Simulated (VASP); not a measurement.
Input of a VASP 6.6.1 run:

File INCAR:

```
ALGO = Fast
EDIFF = 1E-6
ENCUT = 520
GGA = CA
ISIF = 2
ISMEAR = 0
LASPH = T
LCHARG = F
LREAL = F
LWAVE = F
NBANDS = 17
NELM = 80
PREC = Accurate
SIGMA = 0.03
```

Contents of KPOINTS:

```
k-points
0
Gamma
  10 10 10
```

The input POSCAR:

```
GeSe                                    
1.0
    0.0000000000      2.7813878868      2.7813878868
    2.7813878868      0.0000000000      2.7813878868
    2.7813878868      2.7813878868      0.0000000000
  Ge              Se            
     1     1
Direct
     1.0000000000000000    0.0000000000000000    1.0000000000000000
     0.5000000000000000    0.5000000000000000    0.5000000000000000
```

File KPOINTS_OPT:

```
explicit points
109
Reciprocal
 0.0000000000  0.0000000000  0.0000000000 1
 0.0555555556  0.0000000000  0.0555555556 1
 0.1111111111  0.0000000000  0.1111111111 1
 0.1666666667  0.0000000000  0.1666666667 1
 0.2222222222  0.0000000000  0.2222222222 1
 0.2777777778  0.0000000000  0.2777777778 1
 0.3333333333  0.0000000000  0.3333333333 1
 0.3888888889  0.0000000000  0.3888888889 1
 0.4444444444  0.0000000000  0.4444444444 1
 0.5000000000  0.0000000000  0.5000000000 1
 0.5000000000  0.0000000000  0.5000000000 1
 0.5000000000  0.0277777778  0.5277777778 1
 0.5000000000  0.0555555556  0.5555555556 1
 0.5000000000  0.0833333333  0.5833333333 1
 0.5000000000  0.1111111111  0.6111111111 1
 0.5000000000  0.1388888889  0.6388888889 1
 0.5000000000  0.1666666667  0.6666666667 1
 0.5000000000  0.1944444444  0.6944444444 1
 0.5000000000  0.2222222222  0.7222222222 1
 0.5000000000  0.2500000000  0.7500000000 1
 0.5000000000  0.2500000000  0.7500000000 1
 0.4861111111  0.2638888889  0.7500000000 1
 0.4722222222  0.2777777778  0.7500000000 1
 0.4583333333  0.2916666667  0.7500000000 1
 0.4444444444  0.3055555556  0.7500000000 1
 0.4305555556  0.3194444444  0.7500000000 1
 0.4166666667  0.3333333333  0.7500000000 1
 0.4027777778  0.3472222222  0.7500000000 1
 0.3888888889  0.3611111111  0.7500000000 1
 0.3750000000  0.3750000000  0.7500000000 1
 0.3750000000  0.3750000000  0.7500000000 1
 0.3333333333  0.3333333333  0.6666666667 1
 0.2916666667  0.2916666667  0.5833333333 1
 0.2500000000  0.2500000000  0.5000000000 1
 0.2083333333  0.2083333333  0.4166666667 1
 0.1666666667  0.1666666667  0.3333333333 1
 0.1250000000  0.1250000000  0.2500000000 1
 0.0833333333  0.0833333333  0.1666666667 1
 0.0416666667  0.0416666667  0.0833333333 1
 0.0000000000  0.0000000000  0.0000000000 1
 0.0000000000  0.0000000000  0.0000000000 1
 0.0555555556  0.0555555556  0.0555555556 1
 0.1111111111  0.1111111111  0.1111111111 1
 0.1666666667  0.1666666667  0.1666666667 1
 0.2222222222  0.2222222222  0.2222222222 1
 0.2777777778  0.2777777778  0.2777777778 1
 0.3333333333  0.3333333333  0.3333333333 1
 0.3888888889  0.3888888889  0.3888888889 1
 0.4444444444  0.4444444444  0.4444444444 1
 0.5000000000  0.5000000000  0.5000000000 1
 0.5000000000  0.5000000000  0.5000000000 1
 0.5138888889  0.4722222222  0.5138888889 1
 0.5277777778  0.4444444444  0.5277777778 1
 0.5416666667  0.4166666667  0.5416666667 1
 0.5555555556  0.3888888889  0.5555555556 1
 0.5694444444  0.3611111111  0.5694444444 1
 0.5833333333  0.3333333333  0.5833333333 1
 0.5972222222  0.3055555556  0.5972222222 1
 0.6111111111  0.2777777778  0.6111111111 1
 0.6250000000  0.2500000000  0.6250000000 1
 0.6250000000  0.2500000000  0.6250000000 1
 0.6111111111  0.2500000000  0.6388888889 1
 0.5972222222  0.2500000000  0.6527777778 1
 0.5833333333  0.2500000000  0.6666666667 1
 0.5694444444  0.2500000000  0.6805555556 1
 0.5555555556  0.2500000000  0.6944444444 1
 0.5416666667  0.2500000000  0.7083333333 1
 0.5277777778  0.2500000000  0.7222222222 1
 0.5138888889  0.2500000000  0.7361111111 1
 0.5000000000  0.2500000000  0.7500000000 1
 0.5000000000  0.2500000000  0.7500000000 1
 0.5000000000  0.2777777778  0.7222222222 1
 0.5000000000  0.3055555556  0.6944444444 1
 0.5000000000  0.3333333333  0.6666666667 1
 0.5000000000  0.3611111111  0.6388888889 1
 0.5000000000  0.3888888889  0.6111111111 1
 0.5000000000  0.4166666667  0.5833333333 1
 0.5000000000  0.4444444444  0.5555555556 1
 0.5000000000  0.4722222222  0.5277777778 1
 0.5000000000  0.5000000000  0.5000000000 1
 0.5000000000  0.5000000000  0.5000000000 1
 0.4861111111  0.4861111111  0.5277777778 1
 0.4722222222  0.4722222222  0.5555555556 1
 0.4583333333  0.4583333333  0.5833333333 1
 0.4444444444  0.4444444444  0.6111111111 1
 0.4305555556  0.4305555556  0.6388888889 1
 0.4166666667  0.4166666667  0.6666666667 1
 0.4027777778  0.4027777778  0.6944444444 1
 0.3888888889  0.3888888889  0.7222222222 1
 0.3750000000  0.3750000000  0.7500000000 1
 0.6250000000  0.2500000000  0.6250000000 1
 0.6111111111  0.2222222222  0.6111111111 1
 0.5972222222  0.1944444444  0.5972222222 1
 0.5833333333  0.1666666667  0.5833333333 1
 0.5694444444  0.1388888889  0.5694444444 1
 0.5555555556  0.1111111111  0.5555555556 1
 0.5416666667  0.0833333333  0.5416666667 1
 0.5277777778  0.0555555556  0.5277777778 1
 0.5138888889  0.0277777778  0.5138888889 1
 0.5000000000  0.0000000000  0.5000000000 1
 0.0000000000  0.0000000000  0.0000000000 1
 0.3750000000  0.3750000000  0.7500000000 1
 0.5000000000  0.5000000000  0.5000000000 1
 0.6250000000  0.2500000000  0.6250000000 1
 0.5000000000  0.2500000000  0.7500000000 1
 0.5000000000  0.0000000000  0.5000000000 1
 0.4000000000  0.0000000000  0.4000000000 1
 0.4250000000  0.0000000000  0.4250000000 1
 0.4500000000  0.0000000000  0.4500000000 1
```

Potentials or basis: VASP PAW LDA potentials, release 64 (Ge_d, Se).

The run is started by

```bash
$ cat potpaw_LDA.64/Ge_d/POTCAR potpaw_LDA.64/Se/POTCAR > POTCAR
$ mpirun -np 1 vasp_std > vasp.out
```

(1) Predict the band gap along the path.

(2) Predict the pressure.

(3) Predict the band gap on the k mesh.

Results:

(1) 0.19 eV, indirect (least direct gap 0.27 eV).

(2) -1.6 GPa.

(3) 0.27 eV, direct.

Time and hardware: the LDA band structure behind this (2 atoms in its input) took 34 s (wall time) on one MPI rank of Intel Xeon 6975P-C (Granite Rapids). The host was shared with other jobs, which can slow a run.
